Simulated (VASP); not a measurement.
A run of VASP 6.6.1 is set up as follows.

INCAR

```
SYSTEM = ZnGeAs2
ALGO     = Normal         ! electronic algorithm
EDIFF    = 1E-7           ! SCF threshold, eV
EDIFFG   = -0.005         ! ionic threshold
ENCUT    = 600            ! plane-wave cutoff, eV
IBRION   = 2              ! ionic algorithm
ISIF     = 3              ! what is computed and relaxed
ISMEAR   = -1             ! smearing method
LASPH    = .TRUE.         ! aspherical terms in the spheres
LCHARG   = .FALSE.        ! write CHGCAR
LREAL    = .FALSE.        ! projectors in reciprocal space
LWAVE    = .FALSE.        ! write WAVECAR
NELM     = 60             ! most SCF steps
NSW      = 80             ! ionic steps
PREC     = Accurate       ! precision mode
SIGMA    = 0.02           ! smearing width, eV
```

KPOINTS

```
k-points
0
G
  6 6 4
  0 0 0
```

Contents of POSCAR:

```
ZnGeAs2
1.0
    4.0477002963      0.0000000000      0.0000000000
    0.0000000000      4.0477002963      0.0000000000
    0.0000000000      0.0000000000      5.7339106273
Zn As Ge
1 2 1
Direct
    0.0000000000      0.0000000000      0.0000000000
    0.0000000000      0.5000000000      0.2422560454
    0.5000000000      0.0000000000      0.7577439546
    0.5000000000      0.5000000000      0.5000000000
```

Potentials or basis: VASP PAW LDA potentials, release 64 (Zn, As, Ge_d).

The run is started by

```console
$ cat potpaw_LDA.64/Zn/POTCAR potpaw_LDA.64/As/POTCAR potpaw_LDA.64/Ge_d/POTCAR > POTCAR
$ mpirun -np 1 vasp_std > vasp.out
```

(1) What does it give for the relaxed cell?

(2) Estimate the space group after relaxing (to 0.05 Å).

Answers

(1) a = 3.955 Å, b = 3.955 Å, c = 5.585 Å, α = 90.00°, β = 90.00°, γ = 90.00°.

(2) P-4m2 (No. 115).

The LDA cell relaxation behind this (4 atoms in its input) took 3.2 min of wall time on one MPI rank of Intel Xeon Platinum 8488C (Sapphire Rapids). The host was shared, so the time is rough.
